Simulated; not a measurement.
All numbers below come from an electronic-structure code, DFT PBE, scalar-relativistic, plane waves, PAW. All cells share a 420 eV cutoff and Γ-centred k meshes spaced at most about 0.3 Å⁻¹ (about 0.25 or finer for metals, 2π included). No spin polarisation.

Each guess is relaxed in cell and atoms at zero pressure, on a coarse mesh first where it starts far from rest and then on a converged one. The steps can't lower the symmetry of the start, but it can rise. Energies are static (0 K, no zero-point motion).

Two unrelaxed guesses for Ta2F:

Guess 1.

```xyz
3
Lattice="2.9298 0.0000 0.0000 -1.4649 2.5372 0.0000 0.0000 0.0000 4.9693" Properties=species:S:1:pos:R:3 pbc="T T T"
Ta    0.0000    1.6915    3.7625
Ta    1.4649    0.8457    1.2067
F     0.0000    0.0000    0.0000
```

Guess 2.

```xyz
3
Lattice="3.3875 0.0000 0.0000 -1.6938 2.9337 0.0000 0.0000 0.0000 3.9964" Properties=species:S:1:pos:R:3 pbc="T T T"
Ta    0.0000    1.9558    1.9982
Ta    1.6938    0.9779    1.9982
F     0.0000    0.0000    0.0000
```

Task: Where do they end, and which end is lower?

Result: Guess 1 ends lower, by 1.02 eV/atom. Guess 1: P-3m1 at 12.3 Å³/atom → P-3m1 at 15.3 Å³/atom; Guess 2: P6/mmm at 13.2 Å³/atom → P6/mmm at 17.5 Å³/atom. Counting F atoms around Ta (those within 1.25 times the shortest such distance or 1.15 times the sum of covalent radii; the shortest distance is added where it is long for a bond), the end of guess 1 has Ta 3 and the end of guess 2 has Ta 6 from 3.1 Å. End of guess 1. Conventional cell: a = 2.848 Å, c = 6.516 Å. Around Ta lie 3 F at 2.58 Å, 6 Ta at 2.85 Å and 3 Ta at 3.02 Å; F is surrounded by 6 Ta at 2.58 Å and 6 F at 2.85 Å. End of guess 2. Conventional cell: a = 4.746 Å, c = 2.697 Å. Ta is surrounded by 5 Ta at 2.70–2.74 Å and 6 F at 3.05 Å; F is surrounded by 2 F at 2.70 Å and 12 Ta at 3.05 Å.

Ends held by symmetry can be saddle points. Neither end is the lowest form computed: that has space group C2/m (No. 12) and lies 76 meV/atom below the better end. Spin–orbit coupling, which can matter for Ta, is left out. In P-3m1, P6/mmm an odd number of electrons in the primitive cell allows no gap without spin; a larger cell or a magnetic state could open one. A magnetic state wasn't ruled out in cells without spin, among them P-3m1, P6/mmm. Some types were kept out of the candidates beforehand, so the set may lack a known form.
